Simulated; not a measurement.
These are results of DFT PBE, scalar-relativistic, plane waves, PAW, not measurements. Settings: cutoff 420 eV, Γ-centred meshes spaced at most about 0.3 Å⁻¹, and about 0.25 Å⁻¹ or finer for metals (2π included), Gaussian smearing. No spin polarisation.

Temperature and zero-point effects are left out.

Two forms of Al₃BN₂ were relaxed alike.

1.

```
CELL_PARAMETERS angstrom
2.86834 0.00000 0.00000
-1.43417 2.48406 0.00000
0.00000 0.00000 7.86964
ATOMIC_POSITIONS crystal
Al 0.33333 0.66667 0.69994
Al 0.66667 0.33333 0.30006
Al 0.00000 0.00000 0.00000
B 0.00000 0.00000 0.50000
N 0.33333 0.66667 0.14919
N 0.66667 0.33333 0.85081
```

2.

```
CELL_PARAMETERS angstrom
2.59548 -4.55148 0.00000
2.59548 4.55148 0.00000
-0.64799 0.00000 5.26441
ATOMIC_POSITIONS crystal
Al 0.39925 0.39925 0.72888
Al 0.60075 0.60075 0.27112
Al 0.61044 0.01035 0.75074
Al 0.38956 0.98964 0.24926
Al 0.01035 0.61044 0.75074
Al 0.98964 0.38956 0.24926
B 0.97400 0.97400 0.65014
B 0.02600 0.02600 0.34986
N 0.66673 0.33327 0.50000
N 0.65892 0.34108 0.00000
N 0.34108 0.65892 0.00000
N 0.33327 0.66673 0.50000
```

**Question.** Which form is favoured at zero pressure, and by what margin per atom?

**Answer.** Cell 1 is lower, by 280 meV/atom. Cell 1 has space group P-3m1 (No. 164), 9.3 Å³/atom and no gap on its mesh; cell 2 has space group C2/m (No. 12), 10.4 Å³/atom and no gap. Counting B or N atoms around Al (for each partner element, those within 1.25 times its shortest distance or 1.15 times the sum of covalent radii, where it is the nearest in units of that sum or under 1.3; a plus sign parts groups by distance over the sum of covalent radii; a slash parts the counts of unlike sites), cell 1 has Al 6 and cell 2 has Al 5/5+1. Cell 2 holds B–B pairs (shortest 1.65 Å); in cell 1 the shortest B–B distance is 2.87 Å. The denser one is the lower, and pressure would at first widen the difference. In cell 1, Al on a site of symmetry 3m is surrounded by 3 N at 2.04 Å and 3 B at 2.28 Å; B is surrounded by 6 Al at 2.28 Å; N is surrounded by 6 Al at 2.03–2.04 Å; 1 more site not described. In cell 2, Al on a site of symmetry m is surrounded by 4 N at 2.05–2.06 Å, 1 B at 2.20 Å and 1 B at 2.62 Å; around B lie 1 B at 1.65 Å and 3 Al at 2.10–2.20 Å; around N on its first site lie 6 Al at 1.98–2.13 Å; 2 more sites not described. Origin: cell 1, invented; cell 2, invented, then shaken at random and relaxed again.

Cells relaxed within their symmetry can be saddle points.
